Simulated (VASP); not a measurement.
# In2Se3 in VASP: further runs

Runs on In2Se3. Level: PBE. Tasks: work function.

Program: VASP 6.6.1. These are calculated values, not measurements. Logs are shortened: lines on timing, memory, paths and dates and some standing lists are left out, and cuts for length are marked.

**1. The structure**

The cell holds a sheet with vacuum, 5 atoms: a = 4.046 Å, b = 4.046 Å, c = 22.750 Å, α = 90.00°, β = 90.00°, γ = 120.00°.

The cell was built by a generator and needn't be a form met in nature.

**2. Work function, PBE**

Contents of INCAR:

```
PREC = Accurate ; ENCUT = 520
EDIFF = 1E-7 ; ISMEAR = 0
SIGMA = 0.03 ; LREAL = False
LASPH = True ; NELM = 60
ALGO = Normal ; ISIF = 2
LWAVE = False ; LCHARG = True
LDIPOL = True ; IDIPOL = 3
DIPOL = 0.5 0.5 0.500 ; GGA = PE
LVHAR = True ; LVACPOTAV = True
KPAR = 4
```

Contents of KPOINTS:

```
Automatic mesh
0
Gamma
  12 12 1
```

Contents of POSCAR:

```
In2Se3                                  
1.0
    4.0455698870      0.0000000000      0.0000000000
   -2.0227849435      3.5035662916      0.0000000000
    0.0000000000      0.0000000000     22.7500000000
  Se              In            
     3     2
Direct
     0.3333330000000032    0.6666669999999968    0.3474908738480981
     0.6666669999999968    0.3333330000000032    0.5141783440536022
     0.3333330000000032    0.6666669999999968    0.6464772447649881
     0.6666669999999968    0.3333330000000032    0.4030314710157000
     0.0000000000000000    0.0000000000000000    0.5877231663176096
```

Potentials or basis: VASP PAW PBE potentials, release 64 (Se, In_d).

The run is started by

```console
> cat potpaw_PBE.64/Se/POTCAR potpaw_PBE.64/In_d/POTCAR > POTCAR
> mpirun -np 4 vasp_std > vasp.out
```

OUTCAR:

```text
PREC = Accurate
   ENCUT = 520
   EDIFF = 1E-7
   ISMEAR = 0
   LREAL = False
   LASPH = True
   NELM = 60
   ISIF = 2
   GGA = PE

 ion  position               nearest neighbor table
   1  0.333  0.667  0.347-   4 2.66   4 2.66   4 2.66
   2  0.667  0.333  0.514-   4 2.53   5 2.87   5 2.87   5 2.87
   3  0.333  0.667  0.646-   5 2.69   5 2.69   5 2.69
   4  0.667  0.333  0.403-   2 2.53   1 2.66   1 2.66   1 2.66
   5  0.000  0.000  0.588-   3 2.69   3 2.69   3 2.69   2 2.87   2 2.87   2 2.87

  LATTYP: Found a hexagonal cell.
 ALAT       =     4.0455698870
 C/A-ratio  =     5.6234351736

  Lattice vectors:

 A1 = (   4.0455698870,   0.0000000000,   0.0000000000)
 A2 = (  -2.0227849435,   3.5035662916,   0.0000000000)
 A3 = (   0.0000000000,   0.0000000000,  22.7500000000)

Analysis of symmetry for initial positions (statically):
=====================================================================
 Subroutine PRICEL returns:
 Original cell was already a primitive cell.

 Routine SETGRP: Setting up the symmetry group for a
 hexagonal supercell.

 Subroutine GETGRP returns: Found  6 space group operations
 (whereof  6 operations were pure point group operations)
 out of a pool of 24 trial point group operations.

The static configuration has the point symmetry C_3v.

Analysis of symmetry for dynamics (positions and initial velocities):
=====================================================================
 Subroutine PRICEL returns:
 Original cell was already a primitive cell.

 Routine SETGRP: Setting up the symmetry group for a
 hexagonal supercell.

 Subroutine GETGRP returns: Found  6 space group operations
 (whereof  6 operations were pure point group operations)
 out of a pool of 24 trial point group operations.

The dynamic configuration has the point symmetry C_3v.

 Subroutine INISYM returns: Found  6 space group operations
 (whereof  6 operations are pure point group operations),
 and found     1 'primitive' translations

----------------------------------------------------------------------------------------

                                     Primitive cell

  volume of cell :     322.4567

  direct lattice vectors                    reciprocal lattice vectors
     4.045569887  0.000000000  0.000000000     0.247183964  0.142711728  0.000000000
    -2.022784944  3.503566292  0.000000000     0.000000000  0.285423456  0.000000000
     0.000000000  0.000000000 22.750000000     0.000000000  0.000000000  0.043956044

  length of vectors
     4.045569887  4.045569884 22.750000000     0.285423456  0.285423456  0.043956044

  position of ions in fractional coordinates (direct lattice)
     0.333333000  0.666667000  0.347490874
     0.666667000  0.333333000  0.514178344
     0.333333000  0.666667000  0.646477245
     0.666667000  0.333333000  0.403031471
     0.000000000  0.000000000  0.587723166

  ion indices of the primitive-cell ions
   primitive index   ion index
                 1           1
                 2           2
                 3           3
                 4           4
                 5           5

----------------------------------------------------------------------------------------

 KPOINTS: Automatic mesh

Automatic generation of k-mesh.
 Grid dimensions read from file:
 generate k-points for:   12   12    1

 Generating k-lattice:

  Cartesian coordinates                     Fractional coordinates (reciprocal lattice)
     0.020598664  0.011892644  0.000000000     0.083333333  0.000000000  0.000000000
     0.000000000  0.023785288  0.000000000     0.000000000  0.083333333  0.000000000
     0.000000000  0.000000000  0.043956044     0.000000000  0.000000000  1.000000000

  Length of vectors
     0.023785288  0.023785288  0.043956044

  Shift w.r.t. Gamma in fractional coordinates (k-lattice)
     0.000000000  0.000000000  0.000000000

 Subroutine IBZKPT returns following result:
 ===========================================

 Found     19 irreducible k-points:

 Following reciprocal coordinates:
            Coordinates               Weight
  0.000000  0.000000  0.000000      1.000000
  0.083333  0.000000  0.000000      6.000000
  0.166667  0.000000  0.000000      6.000000
  0.250000  0.000000  0.000000      6.000000
  0.333333  0.000000  0.000000      6.000000
  0.416667  0.000000  0.000000      6.000000
[... 11 lines left out ...]
  0.333333  0.250000  0.000000     12.000000
  0.333333  0.333333  0.000000      2.000000
   k-points           NKPTS =     19   k-points in BZ     NKDIM =     19   number of bands    NBANDS=     26
   number of dos      NEDOS =    301   number of ions     NIONS =      5
   total plane-waves  NPLWV = 162000
   dimension x,y,z NGX =    30 NGY =   30 NGZ =  180
   dimension x,y,z NGXF=    60 NGYF=   60 NGZF=  360
   ions per type =               3   2
   NGX,Y,Z   is equivalent  to a cutoff of  12.33, 12.33, 13.15 a.u.
   NGXF,Y,Z  is equivalent  to a cutoff of  24.66, 24.66, 26.31 a.u.
 SYSTEM =  unknown system
   PREC   = accura    normal or accurate (medium, high low for compatibility)
   ISTART =      0    job   : 0-new  1-cont  2-samecut
   ICHARG =      2    charge: 1-file 2-atom 10-const
   ISPIN  =      1    spin polarized calculation?
   LNONCOLLINEAR =      F non collinear calculations
   LSORBIT =      F    spin-orbit coupling
   LASPH  =      T    aspherical Exc in radial PAW
   ENCUT  =  520.0 eV  38.22 Ry    6.18 a.u.   7.52  7.52 42.30*2*pi/ulx,y,z
   NELM   =     60;   NELMIN=  2; NELMDL= -5     # of ELM steps
   EDIFF  = 0.1E-06   stopping-criterion for ELM
   LREAL  =      F    real-space projection
   EDIFFG = 0.1E-05   stopping-criterion for IOM
   NSW    =      0    number of steps for IOM
   IBRION =     -1    ionic relax: 0-MD 1-quasi-New 2-CG
   NFREE  =      0    steps in history (QN), initial steepest desc. (CG)
   ISIF   =      2    stress and relaxation
   ISYM   =      2    0-nonsym 1-usesym 2-fastsym
   POTIM  = 0.5000    time-step for ionic-motion
   TEBEG  =    0.0;   TEEND  =   0.0 temperature during run
   PSTRESS=    0.0 pullay stress
   NELECT =      44.0000    total number of electrons
   NUPDOWN=      -1.0000    fix difference up-down
   EMIN   =  10.00;   EMAX   =-10.00  energy-range for DOS
   EFERMI =   0.00;   METHOD = LEGACY
   ISMEAR =     0;   SIGMA  =   0.03  broadening in eV -4-tet -1-fermi 0-gaus
   EFERMI_NEDOS =   21; number of points for ismear=-14 and -15
   IALGO  =     38    algorithm
   IMIX   =      4    mixing-type and parameters
     AMIX     =   0.40;   BMIX     =  1.00
     AMIX_MAG =   1.60;   BMIX_MAG =  1.00
  volume/ion in A,a.u.               =      64.49       435.21
  Fermi-wavevector in a.u.,A,eV,Ry     =   0.842821  1.592700  9.664856  0.710347
  Thomas-Fermi vector in A             =   1.957589
   LORBIT       =      0    0 simple, 1 ext, 2 COOP (PROOUT), +10 PAW based schemes
   GGA     = PE    functional components
   LHFCALC =     F    Hartree Fock is set to
   AEXX    =    0.0000 exact exchange contribution
   IVDW    =     0    specifies the selected vdW correction
   LEPSILON=     F    determine dielectric tensor
   LRPA    =     F    only Hartree local field effects (RPA)
 non-spin polarized calculation
 Gauss-broadening in eV      SIGMA  =   0.03
  energy-cutoff  :      520.00
  volume of cell :      322.46
 maximum number of plane-waves:      8743
   NGX = 15   NGY = 15   NGZ = 85

 number of electron      44.0000003 magnetization

 dipolmoment           0.000000      0.000000      0.095841 electrons x Angstroem

 Free energy of the ion-electron system (eV)
  ---------------------------------------------------
  ext. energy  EPLUGINS =         0.00000000
  ---------------------------------------------------
  free energy    TOTEN  =       -18.15108530 eV

  energy without entropy =      -18.15108530  energy(sigma->0) =      -18.15108530

 E-fermi :  -1.5472     XC(G=0):  -4.3446

 val. band max:       -1.7196835994   @ k =   0.1667   0.0000   0.0000
 cond. band min:      -0.8959256129   @ k =   0.0000   0.0000   0.0000
 fundamental gap:      0.8237579865
 Fermi energy:        -1.5472140391

 k-point     1 :       0.0000    0.0000    0.0000
  band No.  band energies     occupation
      1     -16.4977      2.00000
      2     -16.3602      2.00000
      3     -16.3602      2.00000
      4     -16.2472      2.00000
      5     -16.2472      2.00000
      6     -15.5074      2.00000
[... 18 lines left out ...]
     25       1.8762      0.00000
     26       2.9388      0.00000

 k-point     2 :       0.0833    0.0000    0.0000
  band No.  band energies     occupation
      1     -16.4997      2.00000
      2     -16.3786      2.00000
      3     -16.3561      2.00000
      4     -16.2525      2.00000
      5     -16.2471      2.00000
      6     -15.5358      2.00000
[... 18 lines left out ...]
     25       2.2058      0.00000
     26       2.6367      0.00000

 k-point     3 :       0.1667    0.0000    0.0000
  band No.  band energies     occupation
      1     -16.5148      2.00000
      2     -16.4148      2.00000
      3     -16.3454      2.00000
      4     -16.2618      2.00000
      5     -16.2462      2.00000
      6     -15.5997      2.00000
[... 18 lines left out ...]
     25       2.0604      0.00000
     26       2.7748      0.00000

 k-point     4 :       0.2500    0.0000    0.0000
  band No.  band energies     occupation
      1     -16.5578      2.00000
      2     -16.4314      2.00000
      3     -16.3323      2.00000
      4     -16.2701      2.00000
      5     -16.2435      2.00000
      6     -15.6767      2.00000
[... 18 lines left out ...]
     25       1.6918      0.00000
     26       2.9733      0.00000
[... 351 lines left out ...]
      1     -16.6447      2.00000
      2     -16.4280      2.00000
      3     -16.3241      2.00000
      4     -16.2704      2.00000
      5     -16.2441      2.00000
      6     -15.7434      2.00000
[... 18 lines left out ...]
     25       2.2687      0.00000
     26       2.7198      0.00000

 k-point    18 :       0.3333    0.2500    0.0000
  band No.  band energies     occupation
      1     -16.6582      2.00000
      2     -16.4257      2.00000
      3     -16.3249      2.00000
      4     -16.2671      2.00000
      5     -16.2466      2.00000
      6     -15.7446      2.00000
[... 18 lines left out ...]
     25       2.2242      0.00000
     26       2.8963      0.00000

 k-point    19 :       0.3333    0.3333    0.0000
  band No.  band energies     occupation
      1     -16.6616      2.00000
      2     -16.4248      2.00000
      3     -16.3265      2.00000
      4     -16.2596      2.00000
      5     -16.2540      2.00000
      6     -15.7285      2.00000
[... 18 lines left out ...]
     25       2.2535      0.00000
     26       2.9748      0.00000

------------------------ aborting loop because EDIFF is reached ----------------------------------------

  FORCE on cell =-STRESS in cart. coord.  units (eV):
  Direction    XX          YY          ZZ          XY          YZ          ZX
  --------------------------------------------------------------------------------------
  -------------------------------------------------------------------------------------
  Total        1.3903358      1.3903358      0.8530835      0.0000000      0.0000000      0.0000000
  in kB        6.9081037      6.9081037      4.2386805      0.0000000      0.0000000      0.0000000
  external PRESSURE =       6.0182959 kB  Pullay stress =       0.0000000 kB

 VOLUME and BASIS-vectors are now :
 -----------------------------------------------------------------------------
  energy-cutoff  :      520.00
  volume of cell :      322.46
      direct lattice vectors                 reciprocal lattice vectors
     4.045569887  0.000000000  0.000000000     0.247183964  0.142711728  0.000000000
    -2.022784944  3.503566292  0.000000000     0.000000000  0.285423456  0.000000000
     0.000000000  0.000000000 22.750000000     0.000000000  0.000000000  0.043956044

 POSITION                                       TOTAL-FORCE (eV/Angst)
 -----------------------------------------------------------------------------------
     -0.00000      2.33571      7.90542        -0.000000     -0.000000     -0.098719
      2.02279      1.16785     11.69756         0.000000      0.000000     -0.004686
     -0.00000      2.33571     14.70736         0.000000      0.000000      0.075289
      2.02279      1.16785      9.16897         0.000000     -0.000000     -0.053254
      0.00000      0.00000     13.37070        -0.000000      0.000000      0.081370
 -----------------------------------------------------------------------------------
    total drift:                               -0.000282      0.000163      0.000176

  FREE ENERGIE OF THE ION-ELECTRON SYSTEM (eV)
  ---------------------------------------------------
  free  energy   TOTEN  =       -18.1510853044 eV

  energy  without entropy=      -18.1510853044  energy(sigma->0) =      -18.15108530

 vacuum level on the upper side and lower side of the slab         4.601         3.377
```

Wall time 93 s (4 MPI ranks of Intel Xeon Platinum 8559C (Emerald Rapids), shared host); peak memory 0.48 GiB.

What came out:

| Property | Result |
| --- | --- |
| Free energy | -18.1511 eV |
| Largest force | 0.099 eV/Å |
| Band gap on the k mesh | 0.82 eV, indirect (least direct gap 0.90 eV) |
| Ionisation potential of the upper face | 6.32 eV |

Forces on the atoms (eV/Å):
```
Se   0.000  0.000 -0.099
Se   0.000  0.000 -0.005
Se   0.000  0.000  0.075
In   0.000  0.000 -0.053
In   0.000  0.000  0.081
```

Levels at points of the mesh, in eV from the valence-band top:
```csv
k point,band 19,band 20,band 21,band 22,band 23,band 24,band 25,band 26
"(0.00, 0.00, 0.00)",-0.39,-0.39,-0.07,-0.07,0.82,2.03,3.60,4.66
"(0.50, 0.00, 0.00)",-1.99,-1.72,-0.73,-0.18,1.52,1.91,2.87,4.64
```

Caveat: spin-orbit coupling is left out, which moves the levels of the heavy elements.

**3. Work function, PBE, non-collinear spin, zero start, spin-orbit coupling**

INCAR: that of step 2 with these lines changed.

```diff
@@ -6,2 +6,4 @@
 LWAVE = False ; LCHARG = True
+MAGMOM = 0 0 0 0 0 0 0 0 0 0 0 0 0 0 0 ; LORBIT = 11
+LSORBIT = True ; GGA_COMPAT = False
 LDIPOL = True ; IDIPOL = 3
```

KPOINTS is that of step 2.

POSCAR is that of step 2.

Potentials or basis: VASP PAW PBE potentials, release 64 (Se, In_d).

The run is started by

```console
> cat potpaw_PBE.64/Se/POTCAR potpaw_PBE.64/In_d/POTCAR > POTCAR
> mpirun -np 4 vasp_ncl > vasp.out
```

OUTCAR:

```text
PREC = Accurate
   ENCUT = 520
   EDIFF = 1E-7
   ISMEAR = 0
   LREAL = False
   LASPH = True
   NELM = 60
   ISIF = 2
   LORBIT = 11
   LSORBIT = True
   GGA = PE

 ion  position               nearest neighbor table
   1  0.333  0.667  0.347-   4 2.66   4 2.66   4 2.66
   2  0.667  0.333  0.514-   4 2.53   5 2.87   5 2.87   5 2.87
   3  0.333  0.667  0.646-   5 2.69   5 2.69   5 2.69
   4  0.667  0.333  0.403-   2 2.53   1 2.66   1 2.66   1 2.66
   5  0.000  0.000  0.588-   3 2.69   3 2.69   3 2.69   2 2.87   2 2.87   2 2.87

  LATTYP: Found a hexagonal cell.
 ALAT       =     4.0455698870
 C/A-ratio  =     5.6234351736

  Lattice vectors:

 A1 = (   4.0455698870,   0.0000000000,   0.0000000000)
 A2 = (  -2.0227849435,   3.5035662916,   0.0000000000)
 A3 = (   0.0000000000,   0.0000000000,  22.7500000000)

Analysis of symmetry for initial positions (statically):
=====================================================================
 Subroutine PRICEL returns:
 Original cell was already a primitive cell.

 Routine SETGRP: Setting up the symmetry group for a
 hexagonal supercell.

[... 1576 lines left out ...]
     0.0000000     0.0000000     0.0000000     0.0000000     0.0000000     0.0000000     0.0000000
     0.0000000     0.0000000     0.0000000     0.0000000     0.0000000     0.0000000     0.0000000
[... 69 lines left out ...]
 l=   2
     0.0000000    -0.0012363     0.0000000    -0.0012363    -0.0050520
    -0.0012363     0.0000000    -0.0037468    -0.0012177    -0.0012363
     0.0000000    -0.0037468     0.0000000    -0.0037468     0.0000000
    -0.0012363    -0.0012177    -0.0037468     0.0000000    -0.0012363
    -0.0050520    -0.0012363     0.0000000    -0.0012363     0.0000000
 l=   3
     0.0000000     0.0000000     0.0000000     0.0000000     0.0000000     0.0000000     0.0000000
     0.0000000     0.0000000     0.0000000     0.0000000     0.0000000     0.0000000     0.0000000
     0.0000000     0.0000000     0.0000000     0.0000000     0.0000000     0.0000000     0.0000000
     0.0000000     0.0000000     0.0000000     0.0000000     0.0000000     0.0000000     0.0000000
     0.0000000     0.0000000     0.0000000     0.0000000     0.0000000     0.0000000     0.0000000
     0.0000000     0.0000000     0.0000000     0.0000000     0.0000000     0.0000000     0.0000000
     0.0000000     0.0000000     0.0000000     0.0000000     0.0000000     0.0000000     0.0000000

 total charge

# of ion       s       p       d       tot
------------------------------------------
    1        1.470   2.335   0.021   3.826
    2        1.468   2.355   0.021   3.844
    3        1.474   2.322   0.020   3.816
    4        0.823   0.656   9.909  11.387
    5        0.770   0.595   9.923  11.288
--------------------------------------------------
tot          6.005   8.262  19.893  34.160

 magnetization (x)

# of ion       s       p       d       tot
------------------------------------------
    1        0.000   0.000   0.000   0.000
    2        0.000   0.000  -0.000  -0.000
    3        0.000   0.000  -0.000  -0.000
    4        0.000   0.000   0.000   0.000
    5       -0.000   0.000  -0.000  -0.000
--------------------------------------------------
tot         -0.000   0.000  -0.000  -0.000

 magnetization (y)

# of ion       s       p       d       tot
------------------------------------------
    1        0.000   0.000   0.000   0.000
    2        0.000   0.000   0.000   0.000
    3        0.000   0.000   0.000   0.000
    4        0.000   0.000   0.000   0.000
    5        0.000   0.000   0.000   0.000
--------------------------------------------------
tot          0.000   0.000   0.000   0.000

 magnetization (z)

# of ion       s       p       d       tot
------------------------------------------
    1        0.000  -0.000  -0.000  -0.000
    2       -0.000   0.000   0.000   0.000
    3        0.000   0.000  -0.000  -0.000
    4        0.000   0.000  -0.000  -0.000
    5        0.000  -0.000   0.000  -0.000
--------------------------------------------------
tot         -0.000  -0.000  -0.000  -0.000
```

OSZICAR:

```text
N       E                     dE             d eps       ncg     rms          rms(c)
DAV:   1     0.396169832501E+03    0.39617E+03   -0.18090E+04  3496   0.145E+03
DAV:   2     0.342591920132E+02   -0.36191E+03   -0.35457E+03  3828   0.348E+02
DAV:   3    -0.164654709066E+02   -0.50725E+02   -0.50153E+02  3952   0.166E+02
[... 21 lines left out ...]
DAV:  25    -0.182825331596E+02   -0.17889E-05   -0.43524E-08  2376   0.614E-04    0.134E-04
DAV:  26    -0.182825339168E+02   -0.75715E-06   -0.14639E-08  2232   0.507E-04    0.124E-04
DAV:  27    -0.182825341167E+02   -0.19990E-06   -0.29084E-09  2012   0.363E-04    0.476E-05
DAV:  28    -0.182825343095E+02   -0.19278E-06   -0.48325E-09  2024   0.278E-04    0.325E-05
DAV:  29    -0.182825343732E+02   -0.63754E-07   -0.14812E-09  1968   0.217E-04
   1 F= -.18282534E+02 E0= -.18282534E+02  d E =-.200869E-11  mag=    -0.0000     0.0000     0.0000
```

It took 11 min on 4 MPI ranks of Intel Xeon Platinum 8559C (Emerald Rapids), shared host; peak memory 1.5 GiB.

Results:

- Free energy: -18.2825 eV
- Largest force: 0.099 eV/Å
- Net moment: 0.00 μB per cell
- Valence electrons inside the program's atomic spheres: Se 3.83, 3.84, 3.82; In 11.39, 11.29
- Work function of the upper face: 6.13 eV
- Work function of the lower face: 4.92 eV

Forces in eV/Å, atoms in the order of the input:
```
Se   0.000  0.000 -0.099
Se   0.000  0.000 -0.002
Se   0.000  0.000  0.079
In   0.000  0.000 -0.057
In   0.000  0.000  0.079
```

Moments on the atoms (μB; x, y, z):
```
Se  0.00 0.00 0.00
Se  0.00 0.00 0.00
Se  0.00 0.00 0.00
In  0.00 0.00 0.00
In  0.00 0.00 0.00
```
